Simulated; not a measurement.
A relaxation computed with an electronic-structure code, from input to last step.

```yaml
crystal:
  lattice:
    - [0.0, 3.2370447074, 3.2370447074]
    - [3.2370447074, 0.0, 3.2370447074]
    - [3.2370447074, 3.2370447074, 0.0]
  atoms:
    - { symbol: Cu, position: [0.5, 0.5, 0.5] }
    - { symbol: Cu, position: [0.25, 0.25, 0.25] }
    - { symbol: Cu, position: [0.75, 0.75, 0.75] }
    - { symbol: S, position: [0.0, 0.0, 0.0] }
basis:
  ecutwfc: 420
kpoints:
  mp_grid: { grid: [6, 6, 6] }
hamiltonian:
  xc: pbe
scf:
  occupations: { method: gaussian, width: 0.1 }
  lower_state_search: "off"
output:
  forces: true
  stress: true
  eigenvalues: true
relax:
  adjacent_minimum: "off"
  f_tol: 0.04
  max_steps: 70
  cell: { stress_tol: 0.4 }
```

```bash
dft run input.yaml --threads 1 --pin off --max-ram 2560MiB --backend cpu --events-out ev --progress --plain --runs-dir out
```

Theory: DFT PBE, scalar-relativistic, plane waves, PAW.

Of 6 frames 6 are shown, positions in Å and forces in eV/Å; the SCF threshold varies from step to step. Steps run on the plane waves of an earlier cell, with a Pulay correction in the pressure. The basis is chosen afresh for the last frame, the zero of the energies, and at times for earlier ones too; energy and pressure step there, also at an unchanged geometry. Here that happened at step 6 (2 meV/atom, 0.0 GPa); the frames before carry an error of that size.

```xyz
4
Lattice="0.0000 3.2370 3.2370 3.2370 0.0000 3.2370 3.2370 3.2370 0.0000" Properties=species:S:1:pos:R:3:forces:R:3 pbc="T T T" step=1 free_energy_over_end_meV_per_atom=217.01 pressure_GPa=-14.63
Cu    3.2370    3.2370    3.2370    0.0000    0.0000    0.0000
Cu    1.6185    1.6185    1.6185    0.0000    0.0000    0.0000
Cu    4.8556    4.8556    4.8556    0.0000    0.0000    0.0000
S     0.0000    0.0000    0.0000    0.0000    0.0000    0.0000
4
Lattice="0.0000 3.0792 3.0792 3.0792 0.0000 3.0792 3.0792 3.0792 0.0000" Properties=species:S:1:pos:R:3:forces:R:3 pbc="T T T" step=2 free_energy_over_end_meV_per_atom=37.67 pressure_GPa=-8.37
Cu    3.0792    3.0792    3.0792    0.0000    0.0000    0.0000
Cu    1.5396    1.5396    1.5396    0.0000    0.0000    0.0000
Cu    4.6189    4.6189    4.6189    0.0000    0.0000    0.0000
S     0.0000    0.0000    0.0000    0.0000    0.0000    0.0000
4
Lattice="0.0000 2.9214 2.9214 2.9214 0.0000 2.9214 2.9214 2.9214 0.0000" Properties=species:S:1:pos:R:3:forces:R:3 pbc="T T T" step=3 free_energy_over_end_meV_per_atom=14.36 pressure_GPa=7.48
Cu    2.9214    2.9214    2.9214    0.0000    0.0000    0.0000
Cu    1.4607    1.4607    1.4607    0.0000    0.0000    0.0000
Cu    4.3821    4.3821    4.3821    0.0000    0.0000    0.0000
S     0.0000    0.0000    0.0000    0.0000    0.0000    0.0000
4
Lattice="0.0000 2.9918 2.9918 2.9918 0.0000 2.9918 2.9918 2.9918 0.0000" Properties=species:S:1:pos:R:3:forces:R:3 pbc="T T T" step=4 free_energy_over_end_meV_per_atom=-1.50 pressure_GPa=-1.23
Cu    2.9918    2.9918    2.9918    0.0000    0.0000    0.0000
Cu    1.4959    1.4959    1.4959    0.0000    0.0000    0.0000
Cu    4.4877    4.4877    4.4877    0.0000    0.0000    0.0000
S     0.0000    0.0000    0.0000    0.0000    0.0000    0.0000
4
Lattice="0.0000 2.9804 2.9804 2.9804 0.0000 2.9804 2.9804 2.9804 0.0000" Properties=species:S:1:pos:R:3:forces:R:3 pbc="T T T" step=5 free_energy_over_end_meV_per_atom=-2.18 pressure_GPa=-0.02
Cu    2.9804    2.9804    2.9804    0.0000    0.0000    0.0000
Cu    1.4902    1.4902    1.4902    0.0000    0.0000    0.0000
Cu    4.4706    4.4706    4.4706    0.0000    0.0000    0.0000
S     0.0000    0.0000    0.0000    0.0000    0.0000    0.0000
4
Lattice="0.0000 2.9804 2.9804 2.9804 0.0000 2.9804 2.9804 2.9804 0.0000" Properties=species:S:1:pos:R:3:forces:R:3 pbc="T T T" step=6 free_energy_over_end_meV_per_atom=0.00 pressure_GPa=-0.01
Cu    2.9804    2.9804    2.9804    0.0000    0.0000    0.0000
Cu    1.4902    1.4902    1.4902    0.0000    0.0000    0.0000
Cu    4.4706    4.4706    4.4706    0.0000    0.0000    0.0000
S     0.0000    0.0000    0.0000    0.0000    0.0000    0.0000
```

The start puts this composition into another compound's structure type, which needn't suit it. At the end the space group is Fm-3m (tolerance 0.05 Å).

The run took 13 s on 1 thread of Arm Neoverse V2, with other jobs on the host, peak memory 0.35 GiB.

The k mesh is coarse. Spin polarisation was left out, and a magnetic state may lie lower.